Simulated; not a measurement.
Two states of GdScSi

```
CELL_PARAMETERS angstrom
0.00000 4.26196 0.00000
4.26196 0.00000 0.00000
2.13098 2.13098 -7.79273
ATOMIC_POSITIONS crystal
Sc 0.50000 0.00000 0.00000
Sc 0.00000 0.50000 0.00000
Si 0.12000 0.12000 0.76000
Si 0.88000 0.88000 0.24000
Gd 0.32490 0.32490 0.35020
Gd 0.67510 0.67510 0.64980
```

Level: PBE; 420 eV; 6×6×6 Γ-centred mesh; fermi-dirac occupations (width 0.1 eV); the program, fixed geometry.

State A: Gd5 up, Gd6 down (collinear spin). State B: Gd5 up, Gd6 up (collinear spin).

Q: Compare the two self-consistent states.

A: State B is lower by 31.7 meV an atom at zero smearing; in free energy at this smearing B lies -24.6 meV an atom from A.

```
state  free energy (meV/atom)  largest moment in a small sphere (μB)  net moment (μB/cell)  gap on mesh (eV)  pressure (GPa)  largest force (eV/Å)
    A                    24.6                                   7.02                  0.00             metal             0.0                  0.64
    B                     0.0                                   7.18                 15.48             metal            -0.3                  0.56
```

Origin: a known structure type with other elements, at an estimated volume, so it need not be a known compound. Caveats: f shells without a U or exact exchange are poorly placed.

Timing: of two timed runs behind this (inputs of 6 atoms), the shorter needed 2.3 min of wall time and the longer 2.4 min, on one thread (processor not recorded). The program was a development build.
